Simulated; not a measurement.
## delafossite-structured AgRhO2

Method: PBEsol, scalar-relativistic; no spin polarisation; PAW, 420 eV, Γ-centred 12×12×12 mesh, 0.05 eV Gaussian smearing; PAW files: the program's generated set soft_2.

```cif
data_structure
_symmetry_space_group_name_H-M 'R-3m:H'
_symmetry_Int_Tables_number 166
_cell_length_a 3.0535
_cell_length_b 3.0535
_cell_length_c 18.5762
_cell_angle_alpha 90.000
_cell_angle_beta 90.000
_cell_angle_gamma 120.000
_cell_volume 149.99
loop_
_atom_site_label
_atom_site_type_symbol
_atom_site_symmetry_multiplicity
_atom_site_Wyckoff_symbol
_atom_site_fract_x
_atom_site_fract_y
_atom_site_fract_z
_atom_site_occupancy
Ag1 Ag 3 a 0.00000 0.00000 0.00000 1
Rh1 Rh 3 b 0.66667 0.33333 0.83333 1
O1 O 6 c 0.33333 0.66667 0.77944 1
```

The structure was built from a prototype; whether the compound forms in it isn't claimed.

Task: Which orbitals make up the states within about 0.6 eV of each band edge?

Result: Valence edge: Rh 4d 71 %, O 2p 21 %. Conduction edge: Rh 4d 42 %, Ag 5s 20 %, O 2p 16 %. Shares are among the projected shells; the gap is 0.45 eV.

Density of states (tetrahedra, averaged over 0.5 eV; states/eV per cell of 4 atoms; energy in eV from the Fermi level; projections on Löwdin-orthogonalised atomic orbitals, summed over sites):

```
    E  total  O 2p  Ag 4d  Rh 4d  Ag 5s  O 2s
-7.60    2.7   1.6    0.3    0.6    0.1   0.0
-7.10    4.2   2.6    0.4    1.0    0.0   0.0
-6.60    4.1   2.4    0.4    1.3    0.0   0.0
-6.10    2.3   1.6    0.3    0.4    0.0   0.0
-5.60    3.0   1.7    0.6    0.4    0.1   0.0
-5.10    4.7   1.8    2.3    0.3    0.2   0.0
-4.60    5.2   1.8    2.9    0.3    0.1   0.0
-4.10    3.2   0.6    2.3    0.1    0.1   0.0
-3.60    6.4   1.0    4.9    0.4    0.1   0.0
-3.10    4.6   1.1    3.0    0.3    0.1   0.0
-2.60    1.3   0.3    0.7    0.3    0.1   0.0
-2.10    1.5   0.3    0.7    0.5    0.1   0.0
-1.60    2.4   0.4    0.1    1.8    0.0   0.0
-1.10    4.4   0.7    0.2    3.2    0.2   0.0
-0.60    4.7   0.9    0.1    3.4    0.2   0.0
-0.10    0.4   0.1    0.0    0.3    0.0   0.0
 0.40    0.3   0.0    0.0    0.1    0.1   0.0
 0.90    1.1   0.2    0.1    0.4    0.2   0.1
 1.40    1.6   0.4    0.1    0.5    0.3   0.1
 1.90    2.7   0.8    0.0    1.4    0.1   0.2
 2.40    3.3   1.3    0.0    1.5    0.1   0.0
 2.90    2.2   0.7    0.1    0.7    0.3   0.0
 3.40    0.5   0.1    0.0    0.1    0.1   0.0
 3.90    0.2   0.0    0.0    0.0    0.0   0.0
 4.40    0.1   0.0    0.0    0.0    0.0   0.0
 4.90    0.1   0.0    0.0    0.0    0.0   0.0
 5.40    0.3   0.0    0.0    0.0    0.0   0.0
 5.90    0.9   0.1    0.0    0.0    0.3   0.0
```

The conduction edge mixes several shells, so no single label fits the gap.

Cost: the PBEsol single point behind this (4 atoms in its input) took 30 s of wall time on 4 threads (processor not recorded). The program was a development build.
